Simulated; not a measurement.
What DFT gives for SnPt

```
Pt Sn
1.0
     4.22898   -0.03106    0.10697
    -2.14139    3.59115    0.06106
     0.14189    0.17544    5.34707
Pt Sn
2 2
Direct
  0.13509 0.08691 0.01442
  0.95943 0.00652 0.53697
  0.46983 0.68468 0.27061
  0.66506 0.29556 0.78992
```

Method: PBE, spin-orbit coupling; PAW, plane waves to 420 eV, 5×5×4 Γ-centred mesh, methfessel-paxton occupations (width 0.1905 eV), atoms fixed.

The state carries no moments; the state need not be the lowest.

(1) What is the formation energy?

(2) Metal or insulator?

(3) Which element gives electrons and which takes them?

(4) What does the stress say?

(5) Which atom feels the largest force, and which way?

Origin: a known structure type with other elements, at an estimated volume, so it need not be a known compound. Caveats: the k mesh is coarse if the cell is a metal; atoms or cell far from equilibrium; wide smearing.

Results:

(1) 0.11 eV an atom against the elements' usual phases (free molecules for gases, crystals otherwise, with no correction for O₂ or N₂), so at this geometry it isn't bound against them. Relaxing would lower it.

(2) It is a metal, with about 1.6 states/eV a cell as the mean within 0.25 eV of the Fermi level, mostly Sn p (53 %) and Pt d (31 %).

(3) Bader charges in e: Sn +0.86 to +0.96, Pt -0.94 to -0.88. In the mean Sn gives up most and Pt takes most.

(4) The pressure is 23.4 GPa (compression positive), so with the atoms held at these fractions the cell would first expand; the forces are large, so a full relaxation may end otherwise. The principal stresses 1.7, 20.2, 48.4 GPa differ, so its shape would change too.

(5) The largest is on Pt1: 7.80 eV/Å, components (-5.64, -3.06, 4.42). It makes 173° with the line to a nearest neighbour, Sn4 at 2.21 Å, pointing away from it.

Run time: the run behind this (4 atoms in its input) took 64 s on 2 threads (processor not recorded). The program was a development build.
